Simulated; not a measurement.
The elements of this relaxed trial crystal are hidden behind letters.

```
lattice vectors (Å)
   3.1047    0.0000    0.0000
   0.0000    3.1047    0.0000
   0.0000    0.0000    8.7861
fractional positions
X 0.0000 0.0000 0.2079
X 0.5000 0.5000 0.3519
X 0.0000 0.0000 0.5000
X 0.5000 0.5000 0.6481
X 0.0000 0.0000 0.7921
Z 0.5000 0.5000 0.0000
```

Level of theory: DFT PBE, scalar-relativistic, plane waves, PAW. Settings of the last relaxation (6-atom cell): 420 eV, 12×12×6 k points, Gaussian smearing of 0.10 eV, no spin polarisation.

```
Space group                                : P4/mmm (No. 123)
Conventional cell                          : a = 3.105 Å, c = 8.786 Å
Volume per atom                            : 14.12 Å³
Density                                    : 8.56 g/cm³
Energy over the elements                   : +0.09 eV/atom
Gap on the 12×12×6 mesh of the 6-atom cell : 0 eV (a metal)
```

Energies are uncorrected and count from the elements' standard states at the same level.

**Question.** X is a d-block element of period 4 and Z is a p-block element of period 5. Which elements are they?

**Answer.** X = Cu, Z = Sn, so the formula is Cu5Sn. Density times volume gives a mean mass of 8.56 × 14.12/1.6605 = 72.8 u per atom, and this set has 72.7 u. Among the elements that the hints allow, noble gases aside, only these give it. Cu on a site of symmetry 4mm has 5 Cu at 2.53–2.57 Å, 4 Sn at 2.86 Å and 4 Cu at 3.10 Å; Cu on a second site of symmetry 4mm is surrounded by 9 Cu at 2.53–2.60 Å, 1 Sn at 3.09 Å and 4 Cu at 3.10 Å; around Sn lie 8 Cu at 2.86 Å, 2 Cu at 3.09 Å and 4 Sn at 3.10 Å; 1 more site not described.

A structure relaxed within its symmetry needn't be a true minimum.

Wall time of the runs with 6 atoms in the input, where recorded: PBE single point, 22 s; PBE cell relaxation (3 runs), 2.9 to 9.9 min each. They ran on one thread of Intel Xeon at 2.5 GHz (Skylake/Cascade Lake). Launch command: `dft run input.yaml --threads 1 --pin off --max-ram 2560MiB --backend cpu --events-out ev --progress --plain --runs-dir out`. The times give a sense of scale, and aren't a controlled comparison. The hosts were shared, so the times are rough. The program was a development build.
